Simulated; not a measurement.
A trial cell of Ti2Al3N5, before relaxation:

```
Ti Al N
1.0
    -1.64895    1.64895   11.65981
     1.64895   -1.64895   11.65981
     1.64895    1.64895  -11.65981
Ti Al N
2 3 5
Cartesian
  0.0000 0.0000 20.9877
  0.0000 0.0000 2.3320
  0.0000 0.0000 11.6598
  0.0000 0.0000 16.3237
  0.0000 0.0000 6.9959
  0.0000 0.0000 0.0000
  0.0000 0.0000 13.9918
  0.0000 0.0000 4.6639
  0.0000 0.0000 18.6557
  0.0000 0.0000 9.3278
```

Theory: DFT PBE, scalar-relativistic, plane waves, PAW. Cutoff 420 eV, Gaussian smearing, Γ-centred meshes. Cell and atoms relax first on a coarse mesh and then on a finer one. In between, the cell is made exact in the group found at 0.06 Å. In metals the finer mesh still leaves noise of several meV/atom or more. The steps can't lower the symmetry of their start. Collinear spin, starting moments Ti 1.0 (×2) μB; they died out on the coarse mesh, so the last step has no spin.

A guess keeps its type if space group and coordination stay and the shape of the cell changes little (axis ratios within about 15 %, angles within 6°); the volume may change.

Q: Does it keep its structure type, or change into something else?

A: It keeps its type. The symmetry stays I4/mmm (No. 139). The volume per atom shrinks by 28.9 %, from 12.7 to 9.0 Å³. The shortest distance goes from 2.33 Å (Al–N and Ti–N) to 2.01 Å (Al–N). The ratio c/a of the conventional cell changes by a factor of 1.01. Counting neighbours within 15 % of an atom's shortest distance, the start has Al 6, N 6, Ti 6 and the end Al 6, N 6, Ti 6.

The zero of energy is the elements' standard structures at the same level (N₂ as a molecule); no fitted shifts are applied.

Q: At what energy does it end?

A: −1.26 eV/atom.

The last run used an 18×18×18 mesh for its 10-atom cell and Gaussian smearing of 0.10 eV. Symmetry constrained the relaxation, so the result can be a saddle point. Another cell of Ti2Al3N5 relaxed alike, in I4/mmm, lies 96 meV/atom lower, so this cell isn't the stable form at this level.

Wall times with 10 atoms in the input, where recorded: PBE single point, 26 s; PBE cell relaxation (3 runs), 66 s to 1.8 min each. They ran on 4 threads of Arm Neoverse V1 or Intel Xeon 6975P-C (Granite Rapids). Launch command: `dft run input.yaml --threads 4 --pin off --max-ram 8192MiB --backend cpu --events-out ev --progress --plain --runs-dir out`. The times give a sense of scale, and aren't a controlled comparison. The hosts were shared, so the times are rough. The program was a development build.
